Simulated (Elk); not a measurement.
**Eigenvalues along a path: a virtual crystal with nuclear charges 73.29**

```
cell (Å)
  -1.6414 1.6414 1.6414
  1.6414 -1.6414 1.6414
  1.6414 1.6414 -1.6414
atom  nuclear charge  fractional position
  1  73.29  0.0000 0.0000 0.0000
```

This is a prototype cell at a chosen volume, and whether it is the ground state is a separate question.

All numbers are PBEsol results (scalar-relativistic) from Elk 11.2.3 (with local patches), with a Γ-centred 16×16×16 k mesh, Fermi–Dirac smearing of 0.082 eV, R·Kmax = 7.5, lmax = 8, sphere radii Z=73.29 2.55 bohr, no spin polarisation. Methods: all-electron APW+lo with Dirac cores.

Fractional nuclear charges stand for the mean of neighbouring elements (virtual-crystal approximation).

Spin–orbit coupling is left out of the bands (the Dirac cores keep it), which matters for the heavy atoms. Elk's basis wasn't converged run by run.

Path points, in fractions of the reciprocal vectors: Γ (0.000, 0.000, 0.000), H (0.500, -0.500, 0.500), N (0.000, 0.000, 0.500), P (0.250, 0.250, 0.250). The distance column jumps between branches of the path. Levels in eV from the Fermi level; bands 5 to 17, counted from the lowest band of the run. The gap is zero.

```
# k(1/Å) point b5 b6 b7 b8 b9 b10 b11 b12 b13 b14 b15 b16 b17
0.000 Γ -21.30 -21.30 -21.30 -21.27 -21.27 -21.27 -21.21 -8.09 0.41 0.41 0.41 3.67 3.67
0.191 - -21.30 -21.30 -21.30 -21.27 -21.27 -21.27 -21.22 -7.86 0.38 0.38 0.52 3.31 3.80
0.383 - -21.30 -21.30 -21.30 -21.27 -21.27 -21.27 -21.22 -7.22 0.35 0.35 0.83 2.39 4.14
0.574 - -21.29 -21.29 -21.29 -21.28 -21.27 -21.27 -21.23 -6.23 0.36 0.36 1.20 1.34 4.56
0.766 - -21.29 -21.29 -21.28 -21.28 -21.28 -21.28 -21.25 -5.04 -0.03 0.55 0.55 2.02 4.81
0.957 - -21.30 -21.28 -21.28 -21.28 -21.27 -21.27 -21.26 -3.88 -1.17 0.97 0.97 2.86 4.70
1.148 - -21.30 -21.28 -21.28 -21.27 -21.27 -21.26 -21.26 -3.10 -2.16 1.68 1.68 3.79 4.57
1.340 - -21.30 -21.29 -21.29 -21.29 -21.26 -21.25 -21.25 -3.02 -2.96 2.66 2.66 4.77 5.11
1.531 - -21.30 -21.30 -21.29 -21.29 -21.25 -21.25 -21.25 -3.55 -3.42 3.92 3.92 5.64 6.38
1.723 - -21.30 -21.30 -21.29 -21.29 -21.24 -21.24 -21.24 -3.90 -3.85 5.41 5.41 6.26 7.85
1.914 H -21.30 -21.29 -21.29 -21.29 -21.24 -21.24 -21.24 -4.02 -4.02 6.49 6.49 6.49 8.58
2.107 - -21.30 -21.29 -21.29 -21.29 -21.24 -21.24 -21.24 -3.89 -3.85 5.21 5.26 6.53 8.56
2.301 - -21.30 -21.30 -21.30 -21.29 -21.25 -21.25 -21.25 -3.54 -3.37 3.32 3.34 6.65 8.45
2.494 - -21.30 -21.30 -21.29 -21.28 -21.26 -21.25 -21.25 -3.19 -2.59 1.60 1.86 6.83 8.12
2.687 - -21.30 -21.29 -21.29 -21.27 -21.27 -21.26 -21.25 -3.28 -1.56 0.16 1.41 7.04 7.43
2.881 - -21.30 -21.30 -21.29 -21.27 -21.26 -21.26 -21.25 -3.84 -0.93 -0.36 2.04 6.38 7.24
3.074 - -21.31 -21.30 -21.29 -21.27 -21.27 -21.25 -21.25 -4.38 -1.60 0.86 3.04 5.21 7.38
3.267 N -21.30 -21.30 -21.29 -21.27 -21.26 -21.25 -21.24 -4.59 -1.82 1.52 3.57 4.56 7.43
3.461 - -21.31 -21.30 -21.29 -21.27 -21.26 -21.26 -21.24 -4.60 -1.74 0.95 3.64 4.44 6.75
3.654 - -21.30 -21.30 -21.29 -21.27 -21.27 -21.27 -21.24 -4.76 -1.48 0.03 3.53 4.20 5.29
3.847 - -21.30 -21.29 -21.28 -21.28 -21.28 -21.27 -21.24 -5.34 -1.08 -0.38 3.23 3.73 3.97
4.041 - -21.30 -21.29 -21.29 -21.28 -21.27 -21.27 -21.23 -6.29 -0.59 -0.18 2.36 3.00 3.79
4.234 - -21.30 -21.29 -21.29 -21.27 -21.27 -21.27 -21.22 -7.22 -0.10 0.19 1.31 3.08 3.71
4.427 - -21.30 -21.30 -21.30 -21.27 -21.27 -21.27 -21.22 -7.86 0.27 0.38 0.63 3.45 3.67
4.621 Γ -21.30 -21.30 -21.30 -21.27 -21.27 -21.27 -21.21 -8.09 0.41 0.41 0.41 3.67 3.67
4.816 - -21.30 -21.30 -21.30 -21.27 -21.27 -21.27 -21.22 -7.86 0.30 0.30 0.68 3.56 3.56
5.011 - -21.30 -21.29 -21.29 -21.28 -21.27 -21.27 -21.22 -7.20 -0.06 -0.06 1.48 3.41 3.41
5.206 - -21.30 -21.29 -21.29 -21.28 -21.27 -21.27 -21.23 -6.22 -0.60 -0.60 2.80 3.45 3.45
5.401 - -21.29 -21.29 -21.29 -21.29 -21.27 -21.27 -21.24 -5.03 -1.15 -1.15 3.67 3.67 4.56
5.596 - -21.30 -21.29 -21.29 -21.29 -21.27 -21.27 -21.25 -3.75 -1.56 -1.56 4.00 4.00 6.64
5.791 - -21.30 -21.29 -21.29 -21.28 -21.26 -21.26 -21.25 -2.52 -1.76 -1.76 4.32 4.32 8.74
5.986 - -21.29 -21.29 -21.29 -21.27 -21.26 -21.26 -21.26 -1.74 -1.74 -1.57 4.58 4.58 8.34
6.181 - -21.29 -21.28 -21.28 -21.26 -21.26 -21.26 -21.26 -1.56 -1.56 -1.28 4.72 4.72 7.08
6.278 P -21.29 -21.29 -21.29 -21.26 -21.26 -21.26 -21.26 -1.45 -1.45 -1.45 4.74 4.74 6.94
6.376 - -21.29 -21.29 -21.28 -21.26 -21.26 -21.26 -21.26 -1.74 -1.33 -1.33 4.72 4.72 7.05
6.571 - -21.29 -21.29 -21.29 -21.27 -21.27 -21.26 -21.26 -2.41 -1.14 -1.14 4.54 4.54 7.64
6.766 - -21.30 -21.30 -21.29 -21.27 -21.27 -21.26 -21.25 -2.72 -1.15 -1.15 4.28 4.28 8.32
6.961 - -21.30 -21.30 -21.29 -21.27 -21.27 -21.26 -21.25 -2.42 -1.47 -1.47 4.10 4.10 8.89
7.156 - -21.30 -21.30 -21.30 -21.27 -21.26 -21.26 -21.25 -2.07 -2.07 -1.43 4.21 4.21 9.38
7.351 - -21.30 -21.30 -21.30 -21.28 -21.26 -21.26 -21.25 -2.79 -2.79 0.20 4.62 4.62 9.75
7.546 - -21.30 -21.30 -21.30 -21.29 -21.25 -21.25 -21.24 -3.44 -3.44 2.35 5.27 5.27 9.90
7.741 - -21.30 -21.29 -21.29 -21.29 -21.25 -21.25 -21.24 -3.87 -3.87 4.79 6.04 6.04 9.13
7.936 H -21.30 -21.29 -21.29 -21.29 -21.24 -21.24 -21.24 -4.02 -4.02 6.49 6.49 6.49 8.58
9.593 P -21.29 -21.29 -21.29 -21.26 -21.26 -21.26 -21.26 -1.45 -1.45 -1.45 4.74 4.74 6.94
9.689 - -21.29 -21.29 -21.28 -21.26 -21.26 -21.26 -21.26 -1.63 -1.56 -1.21 4.71 4.73 7.06
9.880 - -21.29 -21.29 -21.29 -21.27 -21.27 -21.26 -21.26 -2.29 -1.86 -0.61 4.44 4.69 7.92
10.072 - -21.30 -21.29 -21.29 -21.27 -21.27 -21.26 -21.25 -3.26 -1.92 0.13 4.08 4.64 9.22
10.263 - -21.30 -21.30 -21.29 -21.27 -21.26 -21.26 -21.25 -4.08 -1.88 0.90 3.77 4.60 8.27
10.454 - -21.30 -21.30 -21.29 -21.27 -21.26 -21.26 -21.24 -4.53 -1.83 1.44 3.59 4.57 7.52
10.550 N -21.30 -21.30 -21.29 -21.27 -21.26 -21.25 -21.24 -4.59 -1.82 1.52 3.57 4.56 7.43
```

The Elk run behind this needed 39 s of wall time on one thread of Arm Neoverse N1. Launch command: `OMP_NUM_THREADS=1 elk`. The host was shared with other jobs, which can slow a run.
